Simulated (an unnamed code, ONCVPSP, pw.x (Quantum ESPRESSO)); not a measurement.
pw.x on bcc Pa: one setting changed

Potential: optimised norm-conserving Vanderbilt (ONCV), ONCVPSP 4.0.1.1 (patched build), PBE; core [Xe] 4f14, reference 5d10 5f2 6s2 6p6 6d1 7s2; waves: 6s+7s: rc 2.85 bohr, ncon 5, nbas 9, qcut 4.5 1/bohr, 2 projectors; 6p: rc 2.35 bohr, ncon 4, nbas 8, qcut 5 1/bohr, 2 projectors, debl 3.3 Ha; 5d+6d: rc 1.75 bohr, ncon 3, nbas 7, qcut 9.3 1/bohr, 2 projectors; 5f: rc 1.75 bohr, ncon 3, nbas 8, qcut 11.1 1/bohr, 2 projectors, debl 2.7 Ha; local part: polynomial inside 1.70 bohr (lpopt 3, dvloc0 0 Ha); core correction: Teter function, fcfact 2.5, rcfact 1.55.

The reference run (k-mesh 13³, cutoffs 110/440 Ry, Fermi–Dirac 0.01 Ry, mixing_beta 0.4, conv_thr 1e-9, no spin) gives -0.55 GPa at 25.207 Å³/atom, where all-electron LAPW gives -0.78 GPa. This run, with its own iteration cap, changes occupations to fixed, a wrong or extreme entry chosen on purpose.

```
&control
  calculation='scf', prefix='x', pseudo_dir='./', outdir='./tmp', tstress=.true., disk_io='none'
/
&system
  ibrav=0, nat=1, ntyp=1, ecutwfc=110, ecutrho=440, nbnd=20,
  occupations='fixed'
/
&electrons
  conv_thr=1e-09, mixing_beta=0.4, electron_maxstep=70
/
ATOMIC_SPECIES
Pa 1.0 Pa.UPF
CELL_PARAMETERS angstrom
  -1.84708575 1.84708575 1.84708575
  1.84708575 -1.84708575 1.84708575
  1.84708575 1.84708575 -1.84708575
ATOMIC_POSITIONS crystal
Pa 0.0000 0.0000 0.0000
K_POINTS automatic
13 13 13 0 0 0
```

```bash
pw.x < Pa.scf.in > Pa.scf.out
```

Task: How does the run end?

Result: It stops with "electrons: charge is wrong: smearing is needed".

```
Message from routine setup:
     the system is metallic, specify occupations
     Message from routine setup:
     using ibrav=0 with symmetry is DISCOURAGED, use correct ibrav instead
     lattice parameter (alat)  =       6.0457  a.u.
     unit-cell volume          =     170.1053 (a.u.)^3
     number of electrons       =        23.00
     number of Kohn-Sham states=           20
     kinetic-energy cutoff     =     110.0000  Ry
     charge density cutoff     =     440.0000  Ry
     scf convergence threshold =      1.0E-09
     Exchange-correlation= PBE
     number of k points=    84
     iteration #  1     ecut=   110.00 Ry     beta= 0.40
     Error in routine electrons (1):
     charge is wrong: smearing is needed
```

The run took about 31 s on one core of a shared host (Neoverse-N1, 64 threads, 124 GiB, load 59).

The version of Quantum ESPRESSO was 7.5.
